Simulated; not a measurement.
## What DFT gives for SiS$_{2}$

```
Si S
1.0
     4.98813   -0.06944   -0.01245
    -0.06944    5.10295    0.08193
    -0.00795    0.05227    3.24207
Si S
2 4
Direct
  0.98460 0.99850 0.99918
  0.50996 0.51906 0.51364
  0.30805 0.29743 0.98977
  0.19356 0.80810 0.52326
  0.69082 0.69122 0.99670
  0.79445 0.20708 0.48474
```

The numbers come from plane-wave PAW DFT: PBE, no spin polarisation, 420 eV, 4×4×6 (shifted by 0.5, 0.5, 0.5 steps) k points, gaussian occupations (width 0.0152 eV). Nothing was relaxed.

(1) What is the band gap?

(2) Is the cell too large or too small?

(3) What is the formation energy?

(4) Which atom feels the largest force, and which way?

Origin: a cell with some sites substituted, so it need not be a known compound. Caveats: an odd or shifted mesh can miss the band edges, so this level's true gap may be smaller; atoms or cell far from equilibrium.

Results:

(1) The gap on the k mesh is 0.17 eV; the mesh may miss the band edges, so the true gap of this level can be smaller.

(2) The pressure is 37.4 GPa (compression positive), so with the atoms held at these fractions the cell would first expand; the forces are large, so a full relaxation may end otherwise. The principal stresses 31.2, 39.1, 41.8 GPa differ, so its shape would change too.

(3) 0.13 eV an atom against the elements' usual phases (free molecules for gases, crystals otherwise, with no correction for O₂ or N₂), so at this geometry it isn't bound against them. Relaxing would lower it.

(4) The largest is on Si2: 3.58 eV/Å, components (-2.48, -2.12, -1.47). It makes 153° with the line to a nearest neighbour, S5 at 2.02 Å, pointing away from it.

Time and hardware: the run behind this (6 atoms in its input) took 4.7 s of wall time on 2 threads (processor not recorded). The program was a development build.
